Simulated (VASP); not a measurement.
# MoS₂: band structure

MoS₂, P6_3/mmc (no. 194), 6 atoms in the cell. R2SCAN; PAW potentials Mo_sv, S (PBE set).

What the run is for: bands; k points a path segment: 32; Route: KPOINTS_OPT.

## Input

INCAR:
```
SYSTEM = MoS2
METAGGA = R2SCAN
ISMEAR = 0
SIGMA = 0.03
LWAVE = .FALSE.
LCHARG = .FALSE.
NBANDS = 52
PREC = Accurate
LASPH = .TRUE.
LREAL = .FALSE.
ALGO = Normal
EDIFF = 1E-7
NELM = 120
GGA_COMPAT = .FALSE.
ENCUT = 520
EFERMI = MIDGAP
LMAXMIX = 6
LMIXTAU = .TRUE.
KPAR = 2
```

KPOINTS:
```
Automatic mesh
0
Gamma
  10 10 3
  0 0 0
```

KPOINTS_OPT:
```
path GMKGALHA,LM,KH
32
line-mode
reciprocal
 0.0000000000  0.0000000000  0.0000000000  G
 0.5000000000  0.0000000000  0.0000000000  M

 0.5000000000  0.0000000000  0.0000000000  M
 0.3333333333  0.3333333333  0.0000000000  K

 0.3333333333  0.3333333333  0.0000000000  K
 0.0000000000  0.0000000000  0.0000000000  G

 0.0000000000  0.0000000000  0.0000000000  G
 0.0000000000  0.0000000000  0.5000000000  A

 0.0000000000  0.0000000000  0.5000000000  A
 0.5000000000  0.0000000000  0.5000000000  L

 0.5000000000  0.0000000000  0.5000000000  L
 0.3333333333  0.3333333333  0.5000000000  H

 0.3333333333  0.3333333333  0.5000000000  H
 0.0000000000  0.0000000000  0.5000000000  A

 0.5000000000  0.0000000000  0.5000000000  L
 0.5000000000  0.0000000000  0.0000000000  M

 0.3333333333  0.3333333333  0.0000000000  K
 0.3333333333  0.3333333333  0.5000000000  H
```

POSCAR:
```
MoS2
1.0
    3.1690000000      0.0000000000      0.0000000000
   -1.5845000000      2.7444345046      0.0000000000
    0.0000000000      0.0000000000     12.3240000000
Mo S
2 4
Direct
    0.6666666667      0.3333333333      0.7500000000
    0.3333333333      0.6666666667      0.2500000000
    0.6666666667      0.3333333333      0.3770000000
    0.3333333333      0.6666666667      0.8770000000
    0.6666666667      0.3333333333      0.1230000000
    0.3333333333      0.6666666667      0.6230000000
```

Commands:
```
cat potpaw_PBE.64/Mo_sv/POTCAR potpaw_PBE.64/S/POTCAR > POTCAR
mpirun -np 2 vasp_std > vasp.out
```

## Result

- Smallest gap over path and mesh (eV): 0.992
- Fermi level (eV): 7.905

Limits: r2SCAN gaps are mostly well below measured ones.

VASP 6.6.1 took 1049 s on 2 cores (Intel Xeon Platinum 8375C @ 2.90GHz (Ice Lake)), a shared host.
